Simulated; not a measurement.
Input and command of a calculation (plane waves; scalar-relativistic PAW potentials unless the input names others):

```yaml
crystal:
  lattice:
    - [-2.4532645405, 2.4532645405, 5.1247763992]
    - [2.4532645405, -2.4532645405, 5.1247763992]
    - [2.4532645405, 2.4532645405, -5.1247763992]
  atoms:
    - { symbol: Ca, position: [0.0, 0.0, 0.0] }
    - { symbol: Pb, position: [0.5, 0.5, 0.0] }
    - { symbol: Pb, position: [0.25, 0.75, 0.5] }
    - { symbol: Pb, position: [0.75, 0.25, 0.5] }
basis:
  ecutwfc: 420
kpoints:
  mp_grid: { grid: [14, 13, 15] }
hamiltonian:
  xc: pbe
scf:
  occupations: { method: gaussian, width: 0.1 }
  max_iter: 100
output:
  forces: true
  eigenvalues: true
  stress: true
```

```bash
dft run input.yaml --threads 1 --pin off --max-ram 2560MiB --backend cpu --events-out ev --progress --plain --runs-dir out
```

Abridged log:
```
Warning: crystal.symmetry: narrowed to the stabiliser of the k-point mesh — unitary ops 16 → 2; excluded 14 operations that carry a point of the 14×13×15 mesh (shift [0, 0, 0]) off the mesh (the run samples exactly the mesh kpoints.mp_grid names, as under crystal.symmetry.detect: false, and its converged state has the mesh's symmetry, not the crystal's; ε∞, the Born charges and the force constants of a linear response (`dielectric:` by the response, `phonons.method: dfpt`) are averaged over those of the crystal's operations that the state keeps within a tolerance, where `mesh_tensors`, `unaver ...
Pseudopotentials: kind: paw
Pseudopotential: Ca, paw, valence charge 10, recommended cutoff 420 eV (normal)
Pseudopotential: Pb, paw, valence charge 14, recommended cutoff 420 eV (normal)
Functional definition: PBE
Crystal: 4 atoms, lattice volume = 123.374 Å³
Basis set: ecut = 420 eV, 2445 PW (Γ), exchange–correlation on 90×90×90 points (8 copies of the dense FFT grid, shifted against one another)
Bands: 32, of which v1, the nominal top of the filled ones, is band 26 counted from 1 (25 counted from 0)
Symmetry: 2 space group operations
k-points: 1366 of 2730
Initial density: superposition of atomic densities (neutral atoms: chi_scale 0, normalization atom), corrected by the library's trained network
Initial wavefunctions: pseudopotential atomic-orbital guess
Functional: x = pbe(κ = 0.804, μ = 0.21951497), c = pbe(β = 0.06672455)
SCF iter   1: F=—  HF=-37537.250398 eV  |F-HF|=—  |Δ(HF+E_count)|=         —  Δρ=1.09e-3  dr2=3.14e-3  ethr=1.77e-3  ⟨swp⟩=9.4  Hψ=236173  notcnv=0
the mixing steps aren't corrected for partly filled atomic shells, since the memory limit or a GPU had no room for it. The iterations and, of several solutions, the one reached can differ
SCF iter   2: F=—  HF=-37537.251755 eV  |F-HF|=—  |Δ(HF+E_count)|=   1.36e-3  Δρ=6.63e-4  dr2=1.10e-3  ethr=6.05e-6  ⟨swp⟩=2.4  Hψ=89542  notcnv=0  defer=2
SCF iter   3: F=—  HF=-37537.251682 eV  |F-HF|=—  |Δ(HF+E_count)|=   7.29e-5  Δρ=1.41e-4  dr2=4.90e-5  ethr=2.12e-6  ⟨swp⟩=2.0  Hψ=48992  notcnv=0  defer=2
SCF iter   4: F=—  HF=-37537.251715 eV  |F-HF|=—  |Δ(HF+E_count)|=   3.31e-5  Δρ=5.56e-5  dr2=6.12e-6  ethr=9.42e-8  ⟨swp⟩=2.0  Hψ=51970  notcnv=0  defer=2
SCF iter   5: F=—  HF=-37537.251715 eV  |F-HF|=—  |Δ(HF+E_count)|=   9.51e-8  Δρ=1.70e-5  dr2=4.86e-7  ethr=1.18e-8  ⟨swp⟩=2.0  Hψ=52208  notcnv=0  defer=2
SCF iter   6: F=-37537.251715 eV  HF=-37537.251715 eV  |F-HF|=4.12e-8  |Δ(HF+E_count)|=   2.13e-8  Δρ=6.22e-6  dr2=7.30e-8  ethr=1.92e-10  ⟨swp⟩=9.6  Hψ=213195  notcnv=0
SCF 1 converged in 6 iterations: F = -37537.251715 eV  dr2 = 7.30e-8
SCF converged after 6 iterations
Free energy (F): -37537.251715 eV
Harris-Foulkes:  -37537.251715 eV  (|F-HF|=4.12e-8)
Internal energy: -37537.239445 eV  (E = F + TS)
E sigma→0 (E₀):  -37537.245580 eV
Entropy (-TS):   -0.012270 eV (-3.068 meV/atom)
Fermi energy:    9.841208 eV
--- Forces (eV/Å), atoms counted from 1 ---
  atom   1  Ca     0.00000000     0.00000000     0.00000000
  atom   2  Pb     0.00000000     0.00000000     0.00000000
  atom   3  Pb     0.00238515    -0.00001065    -0.00103796
  atom   4  Pb    -0.00238515     0.00001065     0.00103796
--- Stress (GPa, compression-positive) ---
        0.028538      -0.004906       0.001371
       -0.004906       0.024151      -0.002413
        0.001371      -0.002413       0.001035
  P = ⅓ Tr σ = 0.0179 GPa (0.179 kbar)
```

One setting here is unusual or wrong in general: a mesh that breaks the symmetry (kpoints.mp_grid.grid: [14, 14, 14] → [14, 13, 15]). For this cell it did little harm to the result: the run converged in 6 SCF iterations with an energy at zero smearing 0.19 meV/atom below the reference's, pressure 0.02 GPa, largest force 0.003 eV/Å, no gap on the mesh. The program drops the symmetry operations that the mesh breaks, which leaves more k-points to solve, 1366 here. A reference run on usual settings, whose relaxation ended at this geometry, converged, and the end of its own relaxation has pressure 0.03 GPa, largest force 0.000 eV/Å, no gap on the mesh.

Time: 4.3 min on 1 thread of Arm Neoverse V1 (shared host), peak memory 2.5 GiB.